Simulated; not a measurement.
# BaZnSO: the cost of one run

Method: DFT PBEsol, scalar-relativistic, plane waves, PAW.

### Step 1. The starting structure

The structure is orthorhombic, space group Cmcm (No. 63). The conventional cell has a = 3.962 Å, b = 12.854 Å, c = 6.117 Å, α = 90.00°, β = 90.00°, γ = 90.00°. Around Ba (site symmetry m2m) lie 4 O at 2.86 Å and 4 S at 3.23 to 3.25 Å. Around Zn (site symmetry m2m) lie 2 O at 1.98 Å and 2 S at 2.33 Å. S (site symmetry m2m) has 2 Zn at 2.33 Å and 4 Ba at 3.23 to 3.25 Å as nearest neighbours. O (site symmetry 2/m) is surrounded by 2 Zn at 1.98 Å and 4 Ba at 2.86 Å.

Coordinates:

```xyz
8
Lattice="1.9809 -6.4271 0.0000 1.9809 6.4271 0.0000 0.0000 0.0000 6.1175" Properties=species:S:1:pos:R:3 pbc="T T T"
Ba    1.9809   -1.3876    1.5294
Ba    1.9809    1.3876    4.5881
Zn    1.9810   -5.1702    1.5294
Zn    1.9809    5.1702    4.5881
S     1.9809    2.4929    1.5294
S     1.9809   -2.4929    4.5881
O     0.0000    0.0000    0.0000
O     0.0000    0.0000    3.0587
```

The structure comes from the Crystallography Open Database.

### Step 2. Probe: one point at the start

Contents of input.yaml:

```yaml
crystal:
  lattice:
    - [1.98095, -6.42705, 0.0]
    - [1.98095, 6.42705, 0.0]
    - [0.0, 0.0, 6.1175]
  atoms:
    - { symbol: Ba, position: [0.60795, 0.39205, 0.25] }
    - { symbol: Ba, position: [0.39205, 0.60795, 0.75] }
    - { symbol: Zn, position: [0.90222, 0.09778, 0.25] }
    - { symbol: Zn, position: [0.09778, 0.90222, 0.75] }
    - { symbol: S, position: [0.30606, 0.69394, 0.25] }
    - { symbol: S, position: [0.69394, 0.30606, 0.75] }
    - { symbol: O, position: [0.0, 0.0, 0.0] }
    - { symbol: O, position: [0.0, 0.0, 0.5] }
basis:
  ecutwfc: 420
kpoints:
  mp_grid: { grid: [6, 6, 4] }
hamiltonian:
  xc: pbesol
scf:
  occupations: { method: gaussian, width: 0.1 }
output:
  forces: true
  stress: true
  eigenvalues: true
```

Launch:

```sh
$ dft run input.yaml --threads 4 --pin off --max-ram 5120MiB --backend cpu --events-out ev --progress --plain --runs-dir out
```

Q: Estimate wall time and peak memory on 4 threads of an x86-64 CPU, shared host.

About 4 s, with a peak of 0.7 GiB.
